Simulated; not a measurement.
input.yaml:

```yaml
crystal:
  lattice:
    - [0.0, 4.2502332932, 4.2502332932]
    - [4.2502332932, 0.0, 4.2502332932]
    - [4.2502332932, 4.2502332932, 0.0]
  atoms:
    - { symbol: Th, position: [0.75, 0.75, 0.75] }
    - { symbol: Th, position: [0.5, 0.5, 0.5] }
    - { symbol: Mg, position: [0.125, 0.125, 0.125] }
    - { symbol: Mg, position: [0.625, 0.125, 0.125] }
    - { symbol: Mg, position: [0.125, 0.625, 0.125] }
    - { symbol: Mg, position: [0.125, 0.125, 0.625] }
basis:
  ecutwfc: 420
  ecutrho_ratio: 4
kpoints:
  mp_grid: { grid: [6, 6, 6] }
hamiltonian:
  xc: pbe
scf:
  occupations: { method: gaussian, width: 0.05 }
output:
  forces: true
  stress: true
  eigenvalues: true
```

Launched as:
```sh
dft run input.yaml --threads 4 --pin off --max-ram 8192MiB --backend cpu --events-out ev --progress --plain --runs-dir out
```

The start was a prototype's sites filled with these elements; the Crystallography Open Database holds the compound in this structure.

Question: What will the run give?

Answer: Pressure 1.1 GPa, gap on the mesh zero (metallic) (PBE, scalar-relativistic).

Question: About how long does the run take on 4 threads of Arm Neoverse N1, with other jobs on the host, and how much memory does it need?

Answer: About 3.2 s, with a peak of 0.52 GiB.

The output:

```
Pseudopotentials: kind: paw
Pseudopotential: Th, paw, valence charge 12, recommended cutoff 420 eV (normal), Th.paw
Pseudopotential: Mg, paw, valence charge 10, recommended cutoff 420 eV (normal), Mg.paw
Crystal: 6 atoms, lattice volume = 153.557 Å³
Basis set: ecut = 420 eV, 2975 PW (Γ), exchange–correlation on 90×90×90 points (8 copies of the dense FFT grid, shifted against one another)
Bands: 39, of which v1, the nominal top of the filled ones, is band 32 counted from 1 (31 counted from 0)
Symmetry: 48 space group operations
Space group: Fd-3m (ITA 227), of the structure as read, at distance tolerance 5.4e-5 Å
k-points: 16 of 216
Initial density: superposition of atomic densities (neutral atoms: chi_scale 0, normalization atom), corrected by the library's trained network
Initial wavefunctions: pseudopotential atomic-orbital guess
Functional: x = pbe(κ = 0.804, μ = 0.21951), c = pbe(β = 0.06672)
```

SCF trace (energy estimate counted from the last row):
```
iteration   ΔE (eV)  density residual (eV)
        1   1.1e-03                3.08e-3
        2   2.9e-04                1.09e-3
        3   6.5e-05                6.42e-5
        4  -1.0e-06                2.29e-6
        5     0.000                3.10e-7
        6     0.000                2.72e-8
```

```
SCF 1 converged in 6 iterations: F = -34162.457663 eV  dr2 = 2.72e-8
SCF converged after 6 iterations
Free energy (F): -34162.457663 eV
E sigma→0 (E₀):  -34162.451479 eV
Entropy (-TS):   -0.012368 eV (-2.061 meV/atom)
Fermi energy:    9.853115 eV
--- Forces (eV/Å), atoms counted from 1 ---
  atom   1  Th     0.00000000     0.00000000     0.00000000
  atom   2  Th     0.00000000     0.00000000     0.00000000
  atom   3  Mg     0.00000000     0.00000000     0.00000000
  atom   4  Mg     0.00000000     0.00000000     0.00000000
  atom   5  Mg     0.00000000     0.00000000     0.00000000
  atom   6  Mg     0.00000000     0.00000000     0.00000000
--- Stress (GPa, compression-positive) ---
        1.053293       0.000000       0.000000
        0.000000       1.053293       0.000000
        0.000000       0.000000       1.053293
  P = ⅓ Tr σ = 1.0533 GPa (10.533 kbar)
```

Spin–orbit coupling, which matters for such heavy elements, is left out.
